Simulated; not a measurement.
The calculation used DFT PBE, scalar-relativistic, plane waves, PAW. Settings: cutoff 420 eV, Γ-centred meshes spaced at most about 0.3 Å⁻¹, and about 0.25 Å⁻¹ or finer for metals (2π included), Gaussian smearing. No spin polarisation.

Temperature and zero-point effects are left out.

Compare these two cells of ScAl₃N₃, each relaxed at this level.

A.

```xyz
7
Lattice="5.1768 -1.5986 0.0000 5.1768 1.5986 0.0000 -0.9943 0.0000 5.6148" Properties=species:S:1:pos:R:3 pbc="T T T"
Sc    9.4131    0.0000    1.7789
Al    6.6702    0.0000    3.1941
Al    3.6993    0.0000    4.5183
Al    1.8138    0.0000    0.3531
N     9.3574    0.0000    5.4963
N     7.3661    0.0000    1.3491
N     4.7915    0.0000    2.9620
```

B.

```xyz
7
Lattice="4.2502 2.4539 1.7303 -4.2502 2.4539 1.7303 0.0000 -4.9078 1.7303" Properties=species:S:1:pos:R:3 pbc="T T T"
Sc    0.0000    0.0000    3.9090
Al    0.0000    1.5651    1.4901
Al   -1.3554   -0.7825    1.4901
Al    1.3554   -0.7825    1.4901
N     0.0000   -1.6450    2.5518
N     1.4246    0.8225    2.5518
N    -1.4246    0.8225    2.5518
```

Problem. Which is lower in energy, and by how much?

Solution. A is lower, by 102 meV/atom. A has space group Cm (No. 8), 13.3 Å³/atom and no gap on its mesh; B has space group R3m (No. 160), 15.5 Å³/atom and no gap. Counting N atoms around Al and Sc (those within 1.25 times the shortest such distance or 1.15 times the sum of covalent radii; a slash parts the counts of unlike sites), A has Sc 4, Al 2/3 and B has Sc 3, Al 3. The denser one is the lower, and pressure would at first widen the difference. In A, Sc is surrounded by 4 N at 2.06–2.12 Å, 8 Al at 3.09–3.24 Å and 2 Sc at 3.20 Å; Al on its first site is surrounded by 2 N at 1.89–1.97 Å, 5 Al at 3.03–3.25 Å and 3 Sc at 3.09–3.24 Å; around N on its first site lie 3 Al at 1.88–1.93 Å and 1 Sc at 2.12 Å; 4 more sites not described. In B, Sc has 3 N at 2.13 Å, 3 Al at 2.88 Å and 3 Al at 3.18 Å; Al is surrounded by 3 N at 1.82–1.93 Å, 2 Al at 2.71 Å, 1 Sc at 2.88 Å and 1 Sc at 3.18 Å; N has 3 Al at 1.82–1.93 Å and 1 Sc at 2.13 Å. Both come from invented guesses. The lowest form computed isn't among them: it has space group P1 (No. 1), 13.0 Å³/atom and lies 8 meV/atom below the best shown.

A magnetic state wasn't ruled out in cells without spin, among them Cm, R3m. Cells relaxed within their symmetry can be saddle points. Some candidate types were left out of the draw beforehand, so a known form may be missing.

The preference for A can't be put down to a larger number of metal–nitrogen contacts: N on the site described in A has three Al and one Sc neighbour, just as in B. What changes is how nitrogen is shared out, with Sc gaining a neighbour and some Al losing one. This suits the larger, more electropositive Sc, and together with the denser packing it probably accounts for much of the energy difference. The short Al–Al contacts at 2.71 Å in B suggest metal–metal bonding, which evidently doesn't make up for the less favourable arrangement.

Both cells are metal-rich: Sc and Al supply more valence electrons than nitride ions can accept, and the surplus must occupy metal-centred states. With an odd electron count per primitive cell, a calculation without spin must also leave a band partly filled, so the missing gap doesn't distinguish the two structures. The ordering says nothing about whether ScAl₃N₃ would survive against separation into AlN, ScN and Al-rich metallic phases, a natural route for such a composition.
